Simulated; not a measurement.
Computed with an electronic-structure code, DFT PBE, scalar-relativistic, plane waves, PAW. Settings: cutoff 420 eV, Γ-centred meshes spaced at most about 0.3 Å⁻¹, and about 0.25 Å⁻¹ or finer for metals (2π included), Gaussian smearing. No spin polarisation in the final relaxations.

These are static total energies at zero pressure.

Two forms of In2GeS were relaxed alike.

A.

```yaml
crystal:
  lattice:
    - [5.50525, 0.00000, 0.00000]
    - [-2.75262, 4.76769, 0.00000]
    - [0.00000, 0.00000, 4.85156]
  atoms:
    - { symbol: In, position: [0.33333, 0.66667, 0.00000] }
    - { symbol: In, position: [0.66667, 0.33333, 0.00000] }
    - { symbol: Ge, position: [0.00000, 0.00000, 0.50000] }
    - { symbol: S, position: [0.00000, 0.00000, 0.00000] }
```

B.

```yaml
crystal:
  lattice:
    - [4.04373, 0.00000, 0.00000]
    - [0.00000, 4.04373, 0.00000]
    - [0.00000, 0.00000, 5.67756]
  atoms:
    - { symbol: In, position: [0.00000, 0.00000, 0.50000] }
    - { symbol: In, position: [0.50000, 0.50000, 0.00000] }
    - { symbol: Ge, position: [0.00000, 0.00000, 0.00000] }
    - { symbol: S, position: [0.50000, 0.50000, 0.50000] }
```

**Question.** Which form is favoured at zero pressure, and by what margin per atom?

**Answer.** B is lower, by 0.51 eV/atom. A has space group P6/mmm (No. 191), 31.8 Å³/atom and no gap on its mesh; B has space group P4/mmm (No. 123), 23.2 Å³/atom and no gap. Counting Ge or S atoms around In (for each partner element, those within 1.25 times its shortest distance or 1.15 times the sum of covalent radii, where it is the nearest in units of that sum or under 1.3; the shortest distance is added where it is long for a bond), A has In 3 from 3.2 Å and B has In 6. The denser one is the lower, and pressure would at first widen the difference. In A, In is surrounded by 3 S at 3.18 Å and 3 In at 3.18 Å; Ge has 2 S at 2.43 Å; around S lie 2 Ge at 2.43 Å and 6 In at 3.18 Å. In B, In on its first site is surrounded by 2 Ge at 2.84 Å and 4 S at 2.86 Å; Ge has 6 In at 2.84–2.86 Å; S has 6 In at 2.84–2.86 Å; 1 more site not described. Both come from invented guesses.

Cells relaxed within their symmetry can be saddle points.

Two of the runs behind this (PBE cell relaxation; inputs of 4 atoms) took 1.9 min of wall time each, on one thread of Arm Neoverse V2. Launch command: `dft run input.yaml --threads 1 --pin off --max-ram 2560MiB --backend cpu --events-out ev --progress --plain --runs-dir out`. The hosts were shared, and the program was a development build.
